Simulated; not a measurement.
All numbers below come from DFT PBE, scalar-relativistic, plane waves, PAW. Settings: cutoff 420 eV, Γ-centred meshes spaced at most about 0.3 Å⁻¹, and about 0.25 Å⁻¹ or finer for metals (2π included), Gaussian smearing. No spin polarisation.

Energies over the elements count from the elements' standard structures at the same level (O₂ as a molecule), with no fitted energy shifts.

Temperature and zero-point effects are left out. The comparison covers the computed candidates alone. Spin–orbit coupling, which can matter for Hf, is left out.

A search for CaHf₃O₂ gave 5 distinct relaxed structures. Coordination counts O atoms around Ca and Hf (those within 1.25 times the shortest such distance or 1.15 times the sum of covalent radii, 1.27 where that leaves under three; the shortest distance is added where it exceeds 1.18 times the sum of covalent radii). Cells relaxed within their symmetry can be saddle points.

Question: Which structure of CaHf₃O₂ came out lowest?

Answer: The one with space group P-3m1 (No. 164), reached from: Li3LaP2 type (P-3m1). It has a = 3.344 Å, c = 10.725 Å, 17.3 Å³/atom, no gap on the mesh. Ca has 6 Ca at 3.34 Å and 6 Hf at 3.45 Å; Hf on a site of symmetry -3m is surrounded by 6 O at 2.26 Å and 12 Hf at 3.16–3.34 Å; Hf on a site of symmetry 3m has 3 O at 2.35 Å, 9 Hf at 3.16–3.34 Å and 3 Ca at 3.45 Å; around O lie 6 Hf at 2.26–2.35 Å. Its energy over the elements is −1.25 eV/atom. A negative formation energy is needed for stability but isn't enough: competing phases decide. An observed structure of this formula, if there is one, may be missing.

Space group P-3m1 (No. 164). a = 3.344 Å, b = 3.344 Å, c = 10.725 Å, α = 90.00°, β = 90.00°, γ = 120.00°
```tsv
atom	site	symmetry	x	y	z
Ca	1a	-3m.	0.0000	0.0000	0.0000
Hf	1b	-3m.	0.0000	0.0000	0.5000
Hf	2d	3m.	0.6667	0.3333	0.2665
O	2d	3m.	0.3333	0.6667	0.3910
```

Question: How much higher is the P6/mmm structure with 16.9 Å³/atom and coordination Ca 6 from 3.7 Å, Hf 4 (reached from: GdCo3B2 type (P6/mmm))?

Answer: 168 meV/atom. It has no gap on its mesh.

Question: How much higher is the P6/mmm structure with 22.6 Å³/atom and coordination Ca 12 from 4.3 Å, Hf 2 (reached from: CsCu3O2 type (P-3m1), changed on relaxing)?

Answer: 23 meV/atom. It has no gap on its mesh.

Some types were kept out of the candidates beforehand, so the set may lack a known form.
